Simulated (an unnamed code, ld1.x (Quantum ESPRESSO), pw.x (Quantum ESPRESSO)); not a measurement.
# Ta: does the TM potential hold in the solid?

```json
{
  "Element": "Ta (Z = 73)",
  "Generator": "ld1.x (Quantum ESPRESSO) 7.5",
  "Type": "norm-conserving Troullier–Martins (Kleinman–Bylander form)",
  "Functional": "PBE",
  "Relativity": "scalar-relativistic",
  "Frozen core": "[Kr] 4d10 4f14 5s2",
  "Valence charge": "11",
  "Reference configuration": "5p6 5d3 6s2 6p0",
  "Partial waves": "5p (bound): rc 1.50 bohr; 5d (bound): rc 2.15 bohr; 6s (bound): rc 2.80 bohr",
  "Local potential": "the s channel",
  "Core correction": "none"
}
```

Atomic tests: cutoffs needed: 70 Ry and 100 Ry (the cutoffs (Ry, on a coarse ladder) from which the occupation-weighted sum of valence levels, in a spherical-Bessel basis at the reference potential, stays within 10 and 1 mRy of its value at 400 Ry); ghost test: no extra level below or beside the all-electron valence levels (p, d, s, f tested) (spherical-Bessel basis up to 400 Ry, 20 bohr box); configuration tests: 1 of 7 tests not solved or not reliable.

Crystal test: sc Ta in pw.x 7.5, no spin, 12³ k-points, Fermi–Dirac smearing 0.01 Ry, cutoffs 120/480 Ry. The lattice is a test structure that the element need not adopt, and mesh and smearing are coarse.

pw.x input:

```
&control
  calculation='scf', prefix='x', pseudo_dir='./', outdir='./tmp', tstress=.true., disk_io='low'
/
&system
  ibrav=0, nat=1, ntyp=1, ecutwfc=120, ecutrho=480, nbnd=13,
  occupations='smearing', smearing='fd', degauss=0.01
/
&electrons
  conv_thr=1e-09, mixing_beta=0.4, electron_maxstep=70
/
ATOMIC_SPECIES
Ta 1.0 Ta.UPF
CELL_PARAMETERS angstrom
  2.73132247 0.00000000 0.00000000
  0.00000000 2.73132247 0.00000000
  0.00000000 0.00000000 2.73132247
ATOMIC_POSITIONS crystal
Ta 0.0000 0.0000 0.0000
K_POINTS automatic
12 12 12 0 0 0
```

```bash
pw.x < Ta.scf.in > Ta.scf.out
```

Q: How does the run end?

A: It converges; the pressure is 20.76 GPa against 1.79 GPa from all-electron LAPW. The largest radius (2.80 bohr) exceeds half the bond length (2.58 bohr), so the spheres overlap, which is one possible source of error among others. This is a poor potential for the solid. Atomic configuration tests: 1 of 7 tests not solved or not reliable. The log shows:

```
Message from routine setup:
     using ibrav=0 with symmetry is DISCOURAGED, use correct ibrav instead
     lattice parameter (alat)  =       5.1615  a.u.
     unit-cell volume          =     137.5041 (a.u.)^3
     number of electrons       =        11.00
     number of Kohn-Sham states=           13
     kinetic-energy cutoff     =     120.0000  Ry
     charge density cutoff     =     480.0000  Ry
     scf convergence threshold =      1.0E-09
     Exchange-correlation= PBE
     number of k points=    84  Fermi-Dirac smearing, width (Ry)=  0.0100
     iteration #  1     ecut=   120.00 Ry     beta= 0.40
     total energy              =     -76.14152038 Ry
     estimated scf accuracy    <       0.00573969 Ry
     iteration #  2     ecut=   120.00 Ry     beta= 0.40
     total energy              =     -76.14182171 Ry
     estimated scf accuracy    <       0.00186221 Ry
     iteration #  3     ecut=   120.00 Ry     beta= 0.40
     total energy              =     -76.14188678 Ry
     estimated scf accuracy    <       0.00005947 Ry
     iteration #  4     ecut=   120.00 Ry     beta= 0.40
     total energy              =     -76.14189238 Ry
     estimated scf accuracy    <       0.00000061 Ry
     iteration #  5     ecut=   120.00 Ry     beta= 0.40
     total energy              =     -76.14189246 Ry
     estimated scf accuracy    <       0.00000003 Ry
     iteration #  6     ecut=   120.00 Ry     beta= 0.40
     the Fermi energy is    15.6914 ev
!    total energy              =     -76.14189246 Ry
     estimated scf accuracy    <          2.6E-10 Ry
     smearing contrib. (-TS)   =      -0.00364605 Ry
     The total energy is F=E-TS. E is the sum of the following terms:
     one-electron contribution =      -8.76792822 Ry
     hartree contribution      =       9.50155825 Ry
     xc contribution           =     -10.35705983 Ry
     ewald contribution        =     -66.51481660 Ry
     convergence has been achieved in   6 iterations
          total   stress  (Ry/bohr**3)                   (kbar)     P=      207.63
```

Run time: one of the runs behind this needed 2.5 s of wall time on one thread of Arm Neoverse V1. The machine was shared with other jobs.
